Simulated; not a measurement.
Input

```yaml
crystal:
  lattice:
    - [2.2745841251, 0.0, 0.0]
    - [0.0, 2.2745841251, 0.0]
    - [0.0, 0.0, 2.2745841251]
  atoms:
    - { symbol: Cr, position: [0.0, 0.0, 0.0] }
hamiltonian:
  xc: pbe
  pseudopotentials:
    kind: paw
    paw:
      Cr: "pseudopotentials/Cr.paw"
basis:
  ecutwfc: 420
  fft_grid_basis: typed
kpoints:
  mp_grid: { grid: [15, 15, 15], shift: [0, 0, 0] }
magnetization:
  spin_polarized: false
scf:
  occupations: { method: fermi_dirac, width: 0.1 }
  lower_state_search: "off"
output:
  stress: true
```

Terminal output

```
Engine: dft, x86_64-unknown-linux-gnu
Pseudopotentials: kind: paw
Pseudopotential: Cr, paw, valence charge 14, recommended cutoff 420 eV (normal) 
Functional definition: PBE
  parameter kappa = 0.804
  parameter beta = 0.06672455060314922
  exchange = pbe_x(kappa = kappa, mu = beta*pi^2/3)
  correlation = pbe_c(beta = beta)
Crystal: 1 atoms, lattice volume = 11.768 Å³
Basis set: ecut = 420 eV, 251 PW (Γ)
Bands: 11, of which v1, the nominal top of the filled ones, is band 7 counted from 1 (6 counted from 0)
Symmetry: 48 space group operations
Space group: Pm-3m (ITA 221), of the structure as read, at distance tolerance 2.3e-5 Å
k-points: 120 of 3375
Non-local potential: Cr, projectors of the file, l = 0: 3, l = 1: 2, l = 2: 3, l = 3: 1
PAW form: soft (Blöchl's): semilocal exchange-correlation on the pseudo side does not see the compensation charge
PAW one-centre angular grid: Cr, 590 points (default); XC on 64 Gauss nodes
Initial density: superposition of atomic densities (neutral atoms: chi_scale 0, normalization atom), corrected by the library's trained network
Initial wavefunctions: pseudopotential atomic-orbital guess
Functional: x = pbe(κ = 0.804, μ = 0.2195149727645171), c = pbe(β = 0.06672455060314922)
SCF iter   1: F=—  HF=-3376.663838 eV  |F-HF|=—  |Δ(HF+E_count)|=         —  Δρ=6.75e-3  dr2=3.52e-3  ethr=1.77e-3  ⟨swp⟩=3.9  Hψ=6439  notcnv=0
SCF iter   2: F=—  HF=-3376.663754 eV  |F-HF|=—  |Δ(HF+E_count)|=   8.37e-5  Δρ=2.90e-3  dr2=3.87e-4  ethr=2.51e-5  ⟨swp⟩=1.5  Hψ=2389  notcnv=0
SCF iter   3: F=—  HF=-3376.663973 eV  |F-HF|=—  |Δ(HF+E_count)|=   2.20e-4  Δρ=1.11e-3  dr2=5.90e-5  ethr=2.76e-6  ⟨swp⟩=1.2  Hψ=1421  notcnv=0
SCF iter   4: F=—  HF=-3376.664016 eV  |F-HF|=—  |Δ(HF+E_count)|=   4.27e-5  Δρ=1.37e-4  dr2=1.49e-6  ethr=4.21e-7  ⟨swp⟩=2.0  Hψ=1643  notcnv=0
iter 5 did not close the SCF: its close was put off for the readings that it lacked (scf_convergence_deferred on its scf_iter line)
SCF iter   5: F=-3376.664017 eV  HF=-3376.664017 eV  |F-HF|=2.15e-8  |Δ(HF+E_count)|=   6.20e-7  Δρ=2.05e-5  dr2=3.65e-8  ethr=1.06e-8  ⟨swp⟩=2.0  Hψ=1694  notcnv=0
SCF iter   6: F=-3376.664017 eV  HF=-3376.664017 eV  |F-HF|=4.24e-10  |Δ(HF+E_count)|=   2.65e-9  Δρ=2.93e-6  dr2=7.05e-10  ethr=2.60e-10  ⟨swp⟩=2.0  Hψ=4045  notcnv=0
SCF 1 converged in 6 iterations: F = -3376.664017 eV  dr2 = 7.05e-10
SCF converged after 6 iterations
Free energy (F): -3376.664017 eV
Harris-Foulkes:  -3376.664017 eV  (|F-HF|=4.24e-10)
Internal energy: -3376.616011 eV  (E = F + TS)
E sigma→0 (E₀):  -3376.640014 eV
Entropy (-TS):   -0.048006 eV (-48.006 meV/atom)
Fermi energy:    19.090775 eV
--- Per-component energies (eV) ---
  E_band       = -147.487796
  E_kinetic    = 347.091767
  E_local      = -1262.022904  (includes V_loc(G=0)·N_el)
  E_nonlocal   = 82.510279
  E_hartree    = 554.312930
  E_xc         = -140.168921
  E_vxc        = -178.876161  (∫ρ·V_xc dr)
  E_paw        = -1198.063625  (= ΣΔE_a)
  E_vpaw       = -244.818272  (= ΣTr[D̂ρ^β])
  E_aug_tail   = 0.000367  (compensation charges beyond the density's cutoff)
  E_ewald      = -1760.275904
  E_smearing   = -0.048006  (= −TS)
  E_closure    = -0.000000  (closes the sum)
  Σ components = -3376.664017   (vs F -3376.664017, Δ=0.00e0)
--- Stress (GPa, compression-positive) ---
       19.379386       0.000000       0.000000
        0.000000      19.379386       0.000000
        0.000000       0.000000      19.379386
  P = ⅓ Tr σ = 19.3794 GPa (193.794 kbar)
```

Command:

```sh
dft run input.yaml --threads 1 --pin off --max-ram 3584MiB --backend cpu --events-out ev --progress --plain --runs-dir out
```

On 1 thread of Intel(R) Xeon(R) Platinum 8259CL CPU @ 2.50GHz (Skylake/Cascade Lake) (shared host) this took about 1.9 s of wall time and 1.6 s of CPU time.
